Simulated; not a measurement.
Computed with DFT PBE, scalar-relativistic, plane waves, PAW. All cells share a 420 eV cutoff and Γ-centred k meshes spaced about 0.3 Å⁻¹ or finer (0.25 for metals, 2π included). Collinear spin in cells that started with moments and kept them past the coarse steps, no spin elsewhere.

All energies are static (0 K, no zero-point motion). All come from trial cells, and lower structures may exist.

Problem. These unrelaxed guesses for Li2RuBr3 are each relaxed within their symmetry. Order them by the energy at which they end, lowest first.
A.

Space group P-4m2 (No. 115). a = 3.759 Å, b = 3.759 Å, c = 8.432 Å, α = 90.00°, β = 90.00°, γ = 90.00°
```json
{"atom": "Li", "site": "2g", "symmetry": "2mm.", "x": "0.5000", "y": "0.0000", "z": "0.7345"}
{"atom": "Ru", "site": "1b", "symmetry": "-4m2", "x": "0.5000", "y": "0.5000", "z": "0.0000"}
{"atom": "Br", "site": "2g", "symmetry": "2mm.", "x": "0.5000", "y": "0.0000", "z": "0.3862"}
{"atom": "Br", "site": "1a", "symmetry": "-4m2", "x": "0.0000", "y": "0.0000", "z": "0.0000"}
```

B.

Space group P-4m2 (No. 115). a = 4.339 Å, b = 4.339 Å, c = 7.331 Å, α = 90.00°, β = 90.00°, γ = 90.00°
| atom | site | symmetry | x | y | z |
| --- | --- | --- | --- | --- | --- |
| Li | 2g | 2mm. | 0.0000 | 0.5000 | 0.1381 |
| Ru | 1c | -4m2 | 0.5000 | 0.5000 | 0.5000 |
| Br | 2g | 2mm. | 0.0000 | 0.5000 | 0.5965 |
| Br | 1a | -4m2 | 0.0000 | 0.0000 | 0.0000 |

C.

Space group R-3m:H (No. 166). a = 5.966 Å, b = 5.966 Å, c = 14.229 Å, α = 90.00°, β = 90.00°, γ = 120.00°
```
atom  site  symmetry       x       y       z
  Li    6c        3m  0.3333  0.6667  0.2931
  Ru    3a       -3m  0.0000  0.0000  0.0000
  Br    9d      .2/m  0.8333  0.1667  0.1667
```

D.

Space group P-3m1 (No. 164). a = 4.317 Å, b = 4.317 Å, c = 7.233 Å, α = 90.00°, β = 90.00°, γ = 120.00°
| atom | site | symmetry | x | y | z |
| --- | --- | --- | --- | --- | --- |
| Li | 2d | 3m. | 0.6667 | 0.3333 | 0.7007 |
| Ru | 1a | -3m. | 0.0000 | 0.0000 | 0.0000 |
| Br | 2d | 3m. | 0.6667 | 0.3333 | 0.3462 |
| Br | 1b | -3m. | 0.0000 | 0.0000 | 0.5000 |

Solution. D (ends in P-3m1, 0 meV/atom), A (ends in P-4m2, 49 meV/atom), B (ends in P-4m2, 60 meV/atom), C (ends in R-3m, 118 meV/atom).

The k mesh leaves some 4 meV/atom of noise in the energy of each metallic cell. No dispersion correction is applied, so the spacing and binding between layers, chains or molecules are poorly described (P-4m2 at 24.9 Å³/atom), and this can change margins and order among such cells. Another magnetic order may lie lower. Cells relaxed within their symmetry can be saddle points. Some structure types and database cells were kept out of the candidates from the start, so a known form may be missing.

Timing: 8 of the runs behind this (PBE cell relaxation; inputs of 6 atoms) took 14 to 84 s of wall time each (median 40 s), on one thread of AMD EPYC 9R45 (Zen 5). Launch command: `dft run input.yaml --threads 1 --pin off --max-ram 2560MiB --backend cpu --events-out ev --progress --plain --runs-dir out`. The hosts were shared, and the program was a development build.
